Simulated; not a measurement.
The calculation used an electronic-structure code, DFT PBE, scalar-relativistic, plane waves, PAW. All cells share a 420 eV cutoff and Γ-centred k meshes spaced at most about 0.3 Å⁻¹ (2π included). No spin polarisation.

These are static total energies at zero pressure.

Compare these two cells of Zn5CdSe6, each relaxed at this level.

A.

```
Zn Cd Se
1.0
     7.10577    0.00000    0.00000
    -3.55289    6.15378    0.00000
     0.00000    0.00000    6.72624
Zn Cd Se
5 1 6
Direct
  0.66667 0.33333 0.00565
  0.33333 0.66667 0.00565
  0.33891 0.00000 0.50466
  0.00000 0.33891 0.50466
  0.66109 0.66109 0.50466
  0.00000 0.00000 0.00636
  0.00000 0.00000 0.40327
  0.66667 0.33333 0.37631
  0.33333 0.66667 0.37631
  0.35267 0.00000 0.87416
  0.00000 0.35267 0.87416
  0.64733 0.64733 0.87416
```

B.

```
Zn Cd Se
1.0
     4.09733    0.00000    0.00000
     0.00000    4.09733    0.00000
     0.00000    0.00000   17.51685
Zn Cd Se
5 1 6
Direct
  0.00000 0.00000 0.83835
  0.50000 0.50000 0.00000
  0.00000 0.00000 0.16165
  0.50000 0.50000 0.32339
  0.50000 0.50000 0.67661
  0.00000 0.00000 0.50000
  0.50000 0.00000 0.91918
  0.00000 0.50000 0.08082
  0.50000 0.00000 0.24248
  0.00000 0.50000 0.40365
  0.50000 0.00000 0.59635
  0.00000 0.50000 0.75752
```

Question: Which would you expect to be lower, and how large is the difference?

Answer: They are level within the accuracy (2 meV/atom apart, with B the lower in these runs). A has Zn and Cd ordered on wurtzite sites, space group P31m (No. 157), 24.5 Å³/atom and a gap of 1.02 eV on its mesh; B has Zn and Cd ordered on zinc blende sites, space group P-4m2 (No. 115), 24.5 Å³/atom and a gap of 0.96 eV. In A, Zn on a site of symmetry 3 is surrounded by 4 Se at 2.47–2.49 Å; Cd has 4 Se at 2.66–2.67 Å; around Se on a site of symmetry 3m lie 3 Zn at 2.50 Å and 1 Cd at 2.67 Å; 3 more sites not described. In B, Zn on a site of symmetry 2mm has 4 Se at 2.49 Å; Cd is surrounded by 4 Se at 2.65 Å; Se on its first site is surrounded by 4 Zn at 2.49 Å; 4 more sites not described. Both come from invented guesses. Shaken at random and relaxed again, A came back. Checks on A: no imaginary mode at Γ (other wave vectors untested).

Kohn–Sham gaps at this level usually fall short of measured ones. Cells without such a test can be saddle points.
